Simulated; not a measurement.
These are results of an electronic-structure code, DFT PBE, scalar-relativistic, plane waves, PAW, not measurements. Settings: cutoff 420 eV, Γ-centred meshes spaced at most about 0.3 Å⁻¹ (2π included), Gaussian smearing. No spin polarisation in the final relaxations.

Temperature and zero-point effects are left out.

Compare these two cells of ZnCd₂Se₃, each relaxed at this level.

A.

```xyz
12
Lattice="4.2620 0.0000 0.0000 -2.1310 3.6910 0.0000 0.0000 0.0000 21.0884" Properties=species:S:1:pos:R:3 pbc="T T T"
Zn    0.0000    2.4607   14.0872
Zn    2.1310    1.2303    3.5430
Cd    0.0000    2.4607    0.1319
Cd    0.0000    2.4607    7.0111
Cd    2.1310    1.2303   10.6761
Cd    2.1310    1.2303   17.5553
Se    0.0000    2.4607    2.8120
Se    0.0000    2.4607    9.6820
Se    0.0000    2.4607   16.5717
Se    2.1310    1.2303    6.0275
Se    2.1310    1.2303   13.3562
Se    2.1310    1.2303   20.2262
```

B.

```xyz
12
Lattice="4.2617 0.0000 0.0000 -2.1309 3.6908 0.0000 0.0000 0.0000 21.0997" Properties=species:S:1:pos:R:3 pbc="T T T"
Zn    2.1309    1.2303   20.9481
Zn    0.0000    2.4605   17.7257
Cd    2.1309    1.2303    6.9814
Cd    2.1309    1.2303   14.3069
Cd    0.0000    2.4605    3.3197
Cd    0.0000    2.4605   10.6415
Se    2.1309    1.2303    2.3346
Se    2.1309    1.2303    9.6533
Se    2.1309    1.2303   16.9874
Se    0.0000    2.4605    5.9926
Se    0.0000    2.4605   13.3128
Se    0.0000    2.4605   20.2186
```

Problem. Which arrangement of the elements on these sites is preferred, and by what margin?

Solution. They are level within the accuracy (under 1 meV/atom apart). The two share one framework of sites and differ in which element sits where. A has Zn and Cd ordered on wurtzite sites, space group P6_3mc (No. 186), 27.6 Å³/atom and a gap of 0.58 eV on its mesh; B has Zn and Cd ordered on wurtzite sites, space group P3m1 (No. 156), 27.7 Å³/atom and a gap of 0.58 eV. Counting Se atoms around Cd and Zn (those within 1.25 times the shortest such distance or 1.15 times the sum of covalent radii, 1.27 where that leaves under three), A and B both have Zn 4, Cd 4. In A, around Zn lie 4 Se at 2.48–2.57 Å; around Cd on its first site lie 4 Se at 2.65–2.68 Å; around Se on its first site lie 3 Zn at 2.57 Å and 1 Cd at 2.68 Å; 3 more sites not described. In B, Zn on its first site has 4 Se at 2.49–2.57 Å; around Cd on its first site lie 4 Se at 2.65–2.67 Å; around Se on its first site lie 1 Zn at 2.49 Å and 3 Cd at 2.65 Å; 9 more sites not described. Both come from invented guesses.

Kohn–Sham gaps at this level usually fall short of measured ones. Cells relaxed within their symmetry can be saddle points.

Of two of the runs behind this (PBE cell relaxation; inputs of 12 atoms), the shorter took 12 min of wall time and the longer 19 min, on one thread of AMD EPYC (Zen 3). Launch command: `dft run input.yaml --threads 1 --pin off --max-ram 2560MiB --backend cpu --events-out ev --progress --plain --runs-dir out`. The hosts were shared, and the program was a development build.
